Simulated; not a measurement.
## An added F started as a split pair with a Si atom in 4H-SiC, 97 atoms, charge +1

Level of theory: DFT, PBEsol, PAW, plane waves.

Command:

```sh
dft run in.yaml --threads 7 --pin off --max-ram 13300MiB --runs-dir r --events-out ev --progress --plain
```

The input less its lattice and atoms:

```yaml
crystal:
  symmetry: { detect: false }
kpoints:
  mp_grid: { grid: [1, 1, 1], shift: [0.25, 0.25, 0.25] }
hamiltonian:
  xc: pbesol
total_charge: 1
scf:
  occupations: { method: fermi_dirac, width: 0.01 }
relax:
  f_tol: 0.03
  max_steps: 80
  escape_saddle: false
  adjacent_minimum: "off"
output:
  forces: true
  eigenvalues: true
  populations: true
  charged_corrections: { epsilon: 9.7 }
```

Start:

```xyz
97
Lattice="9.2342 0.0000 0.0000 0.0000 10.6627 0.0000 0.0000 0.0000 10.0759" Properties=species:S:1:pos:R:3 pbc="T T T"
Si    9.2179   10.6572    5.0208
Si    3.0750    0.0000    5.0025
Si    1.5361    2.6293    5.0037
Si    0.0193    5.3234    5.0685
Si    6.1356    0.0082    5.0450
Si    4.5993    2.6848    5.0690
Si    2.4238    4.6748    5.0348
Si    1.5151    7.9997    5.0485
Si    7.6898    2.6734    5.0230
Si    6.1746    5.3547    5.0571
Si    4.6084    8.0083    5.0206
Si    7.6819    8.0273    5.0157
Si    9.1894    1.7778    2.5356
Si    3.0878    1.7803    2.4962
Si    1.5263    4.4451    2.5068
Si    0.0153    7.1174    2.5467
Si    6.1675    1.7668    2.5151
Si    4.5922    4.4367    2.4915
Si    3.0591    7.0828    2.5369
Si    1.5343    9.7622    2.4887
Si    7.7075    4.4472    2.5407
Si    6.1231    7.1073    2.5254
Si    4.6165    9.7798    2.4984
Si    7.6969    9.7062    2.5203
Si    1.5043    0.8921    7.5715
Si    9.2082    3.5224    7.5537
Si    4.6095    0.8883    7.5735
Si    3.0632    3.5474    7.5166
Si    1.5394    6.1950    7.5663
Si    9.1995    8.8764    7.5821
Si    7.7098    0.8812    7.5804
Si    6.1503    3.5212    7.5729
Si    4.6036    6.1989    7.5875
Si    3.0542    8.8583    7.5335
Si    7.6775    6.2324    7.5404
Si    6.1635    8.9059    7.5569
Si    9.2037    0.0056   10.0746
Si    3.1033   10.6579   10.0496
Si    1.5563    2.6833   10.0723
Si    9.2110    5.3478    0.0214
Si    6.1544    0.0114    0.0330
Si    4.6303    2.6461   10.0445
Si    3.0679    5.3396    0.0148
Si    1.5398    8.0048   10.0665
Si    7.6886    2.6989   10.0731
Si    6.1652    5.2942   10.0540
Si    4.6245    8.0126   10.0512
Si    7.6926    8.0261   10.0744
C     0.0219    0.0109    1.8885
C     3.0685   10.6233    1.8934
C     1.5779    2.6488    1.9103
C     0.0036    5.3590    1.8631
C     6.1554    0.0163    1.8895
C     4.6144    2.6448    1.9012
C     3.0350    5.2872    1.9137
C     1.5039    7.9966    1.8816
C     7.7131    2.6384    1.8834
C     6.1585    5.2981    1.9267
C     4.5873    8.0098    1.8673
C     7.6951    7.9750    1.9151
C     0.0155    0.0223    6.8997
C     3.0639    0.0271    6.9083
C     1.5329    2.6899    6.9372
C     9.2206    5.3846    6.8936
C     6.1732   10.6241    6.9329
C     4.6165    2.6954    6.9450
C     3.0963    5.3169    6.9192
C     1.5350    8.0204    6.9466
C     7.7002    2.6872    6.9379
C     6.1502    5.3222    6.8962
C     4.6025    7.9627    6.9313
C     7.6749    7.9575    6.9365
C     0.0022    1.7940    4.4592
C     3.0848    1.7693    4.4288
C     1.5043    4.4379    4.4639
C     9.2301    7.1060    4.4255
C     6.1860    1.7596    4.4149
C     4.6125    4.4942    4.4057
C     3.0801    7.1180    4.4001
C     1.5153    9.7429    4.4108
C     7.6838    4.4381    4.4033
C     6.1712    7.0829    4.4396
C     4.6107    9.7665    4.3943
C     7.6931    9.7686    4.4035
C     1.5180    0.8954    9.4199
C     0.0079    3.5637    9.4125
C     4.6354    0.9057    9.4306
C     3.0800    3.5362    9.4544
C     1.5548    6.2049    9.4426
C     9.2144    8.8703    9.4533
C     7.6791    0.8595    9.4471
C     6.1470    3.5387    9.4437
C     4.5750    6.2305    9.4587
C     3.0847    8.8654    9.4205
C     7.6871    6.2247    9.4339
C     6.1413    8.8636    9.4466
F     3.7366    5.9856    5.0683
```

Steps:

```json
{"step": "start", "energy less the first (eV)": "0.000", "largest force component (eV/Å)": "78.788"}
{"step": "1", "energy less the first (eV)": "-18.101", "largest force component (eV/Å)": "25.639"}
{"step": "2", "energy less the first (eV)": "-22.644", "largest force component (eV/Å)": "11.037"}
{"step": "3", "energy less the first (eV)": "-24.030", "largest force component (eV/Å)": "4.457"}
{"step": "4", "energy less the first (eV)": "-24.399", "largest force component (eV/Å)": "2.009"}
{"step": "5", "energy less the first (eV)": "-24.553", "largest force component (eV/Å)": "0.441"}
{"step": "6", "energy less the first (eV)": "-24.584", "largest force component (eV/Å)": "0.105"}
{"step": "7", "energy less the first (eV)": "-24.585", "largest force component (eV/Å)": "0.012"}
```

End:

```
Si C F
1.0
     9.23420    0.00000    0.00000
     0.00000   10.66274    0.00000
     0.00000    0.00000   10.07595
Si C F
48 48 1
Direct
  0.99739 0.99885 0.49996
  0.33271 0.99994 0.50018
  0.16234 0.24180 0.50197
  0.99887 0.49878 0.50202
  0.67231 0.00086 0.50037
  0.50544 0.23711 0.50249
  0.33347 0.44768 0.51963
  0.15576 0.75600 0.50271
  0.83360 0.25058 0.50122
  0.66468 0.49719 0.50147
  0.50654 0.76703 0.49979
  0.83057 0.74683 0.49906
  0.99829 0.16666 0.25026
  0.33246 0.16584 0.25082
  0.16623 0.41646 0.25157
  0.99843 0.66656 0.24863
  0.66744 0.16622 0.25036
  0.49889 0.41419 0.25285
  0.33011 0.67888 0.23665
  0.16400 0.91844 0.24804
  0.83225 0.41677 0.25093
  0.66414 0.66672 0.24886
  0.50111 0.91954 0.24789
  0.83248 0.91592 0.24934
  0.16513 0.07994 0.75122
  0.99877 0.33107 0.75185
  0.49973 0.07934 0.75166
  0.33248 0.32535 0.75878
  0.16428 0.57982 0.75098
  0.99679 0.83135 0.74962
  0.83268 0.08179 0.75057
  0.66561 0.33079 0.75165
  0.49917 0.58075 0.74964
  0.33149 0.83186 0.74944
  0.83159 0.58106 0.75109
  0.66622 0.83141 0.74926
  0.99812 0.99923 0.99951
  0.33212 0.99866 0.99993
  0.16486 0.24802 0.00252
  0.99901 0.49868 0.00101
  0.66661 0.99906 0.99919
  0.50001 0.24748 0.00233
  0.33242 0.50006 0.00271
  0.16310 0.75045 0.99584
  0.83237 0.24930 0.00070
  0.66482 0.49866 0.00109
  0.50002 0.75052 0.99644
  0.83162 0.74877 0.99946
  0.99792 0.00077 0.18673
  0.33218 0.99984 0.18730
  0.16596 0.24981 0.18945
  0.99962 0.49946 0.18892
  0.66753 0.00057 0.18608
  0.49937 0.24859 0.18893
  0.33271 0.50426 0.19371
  0.16050 0.75363 0.18124
  0.83268 0.25057 0.18803
  0.66442 0.49924 0.18937
  0.50167 0.75346 0.18226
  0.83153 0.74933 0.18693
  0.99867 0.99766 0.68699
  0.33216 0.99779 0.68726
  0.16533 0.24651 0.68964
  0.99831 0.49761 0.68856
  0.66676 0.99785 0.68736
  0.49936 0.24533 0.69015
  0.33143 0.49147 0.69454
  0.16486 0.74699 0.68794
  0.83247 0.24850 0.68829
  0.66501 0.49752 0.68820
  0.49740 0.74836 0.68550
  0.83136 0.74684 0.68624
  0.99675 0.16404 0.43826
  0.33224 0.16483 0.43919
  0.16241 0.40958 0.44046
  0.99884 0.66450 0.43716
  0.67275 0.16365 0.43804
  0.50605 0.39897 0.44155
  0.32960 0.71466 0.42225
  0.16476 0.91914 0.43653
  0.83284 0.41711 0.43888
  0.66047 0.66593 0.43729
  0.50482 0.92748 0.43604
  0.83380 0.91295 0.43747
  0.16547 0.08186 0.93878
  0.99943 0.33217 0.93937
  0.49911 0.08130 0.93890
  0.33254 0.33125 0.94439
  0.16557 0.58220 0.93863
  0.99672 0.83290 0.93607
  0.83246 0.08306 0.93785
  0.66524 0.33208 0.93933
  0.49855 0.58264 0.93783
  0.33163 0.83243 0.93658
  0.83191 0.58163 0.93914
  0.66643 0.83269 0.93598
  0.38220 0.58461 0.45448
```

The calculation finished and met its thresholds.

Time: 92 s of wall time on 7 threads of a Neoverse-V2 processor, on a host shared with other runs; peak host memory 2 GiB.

Question: How much energy did the relaxation gain, and which atom moved most?

Answer: 24.58 eV in 7 steps, from a start with small random displacements (neighbours that lie too close to an added atom are first pushed off); atom 7 (Si) moved 0.69 Å, the median atom 0.04 Å (drift of the whole cell removed).

The one k point has no symmetry partners, which can distort the end along one axis.
